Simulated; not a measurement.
Computed with an electronic-structure code, DFT PBE, scalar-relativistic, plane waves, PAW. Plane waves to 420 eV, an 8×8×8 mesh through Γ for the 8-atom cell and 0.10 eV Gaussian smearing; no spin polarisation.

Formation energies are uncorrected and refer to the elements' standard structures at the same level (F₂ as a molecule). The references include crystalline Hg.

**Question.** Suggest a trial structure for a cubic metal made of Al, F and Hg, with a formation energy near −0.97 eV/atom and about 16 Å³ per atom, in a cell of 8 atoms.

**Answer.** Al₃HgF₄, space group Im-3m (No. 229). Al is surrounded by 8 F at 2.73 Å, 2 Hg at 3.15 Å and 4 Al at 3.15 Å; around Hg lie 8 F at 2.73 Å and 6 Al at 3.15 Å; F is surrounded by 2 Hg at 2.73 Å, 6 Al at 2.73 Å and 6 F at 3.15 Å (long contacts).

Space group Im-3m (No. 229). a = 6.303 Å, b = 6.303 Å, c = 6.303 Å, α = 90.00°, β = 90.00°, γ = 90.00°
```tsv
atom	site	symmetry	x	y	z
Al	6b	4/mm.m	0.5000	0.0000	0.0000
Hg	2a	m-3m	0.0000	0.0000	0.0000
F	8c	.-3m	0.2500	0.2500	0.2500
```

The volume per atom is 15.65 Å³ and the density is 4.74 g/cm³. The formation energy is −0.97 eV/atom and the gap on the 8×8×8 mesh of the 8-atom cell is 0 eV (a metal).

It was reached by relaxing an invented guess, and it needn't be the stable form of this composition. The answer needn't be unique; the calculation gave this one.

These runs have no spin–orbit coupling, which can matter for Hg. An odd number of electrons in the primitive cell allows no gap without spin; a larger cell or a magnetic state could open one. A structure relaxed within its symmetry needn't be a true minimum.

Wall times with 8 atoms in the input, where recorded: PBE single point, 2.9 s; PBE cell relaxation (2 runs), 30 to 44 s each. They ran on one thread of Arm Neoverse N1. Launch command: `dft run input.yaml --threads 1 --pin off --max-ram 2048MiB --backend cpu --events-out ev --progress --plain --runs-dir out`. Each time covers all that its run computed. The hosts were shared with other jobs. The program was a development build.
